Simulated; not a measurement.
Computed with DFT PBE, scalar-relativistic, plane waves, PAW. All cells share a 420 eV cutoff and Γ-centred k meshes spaced about 0.3 Å⁻¹ or finer (0.25 for metals, 2π included). No spin polarisation.

Temperature and zero-point effects are left out.

Compare these two cells of B₃As₄, each relaxed at this level.

1.

```cif
data_structure
_symmetry_space_group_name_H-M 'I-42m'
_symmetry_Int_Tables_number 121
_cell_length_a 4.6927
_cell_length_b 4.6927
_cell_length_c 9.9907
_cell_angle_alpha 90.000
_cell_angle_beta 90.000
_cell_angle_gamma 90.000
_cell_volume 220.01
loop_
_atom_site_label
_atom_site_type_symbol
_atom_site_symmetry_multiplicity
_atom_site_Wyckoff_symbol
_atom_site_fract_x
_atom_site_fract_y
_atom_site_fract_z
_atom_site_occupancy
B1 B 4 d 0.00000 0.50000 0.25000 1
B2 B 2 b 0.50000 0.50000 0.00000 1
As1 As 8 i 0.74990 0.74990 0.37294 1
```

2.

```cif
data_structure
_symmetry_space_group_name_H-M 'P-43m'
_symmetry_Int_Tables_number 215
_cell_length_a 4.7690
_cell_length_b 4.7690
_cell_length_c 4.7690
_cell_angle_alpha 90.000
_cell_angle_beta 90.000
_cell_angle_gamma 90.000
_cell_volume 108.46
loop_
_atom_site_label
_atom_site_type_symbol
_atom_site_symmetry_multiplicity
_atom_site_Wyckoff_symbol
_atom_site_fract_x
_atom_site_fract_y
_atom_site_fract_z
_atom_site_occupancy
B1 B 3 c 0.50000 0.00000 0.50000 1
As1 As 4 e 0.75243 0.75243 0.24757 1
```

Question: Which is lower in energy, and by how much?

Answer: Cell 2 is lower, by 20 meV/atom. Cell 1 has space group I-42m (No. 121), 15.7 Å³/atom and no gap on its mesh; cell 2 has space group P-43m (No. 215), 15.5 Å³/atom and no gap. Counting As atoms around B (those within 1.25 times the shortest such distance or 1.15 times the sum of covalent radii, 1.27 where that leaves under three), cell 1 and cell 2 both have B 4. Even the lower one lies +0.22 eV/atom against the reference forms of the elements (uncorrected), so neither is stable at this level. Both come from trial cells of a structure search.

The k mesh leaves some 4 meV/atom of noise in the energy of each metallic cell. In I-42m, P-43m an odd number of electrons in the primitive cell allows no gap without spin; a larger cell or a magnetic state could open one. With atoms moved at random, cell 2 came back, yet its phonons dip to 22i cm⁻¹, so its stability is open. Other cells relaxed within their symmetry can be saddle points.

Wall times, where recorded: PBE cell relaxation (2 runs, 7 atoms), 41 s to 4 min each on one thread; PBE phonon run, 4.5 min on 3 threads. They ran on Arm Neoverse V1. Launch command of the longest: `dft run input.yaml --threads 3 --pin off --max-ram 7680MiB --backend cpu --events-out ev --progress --plain --runs-dir out`. Each time covers all that its run computed. The hosts were shared, and the program was a development build.
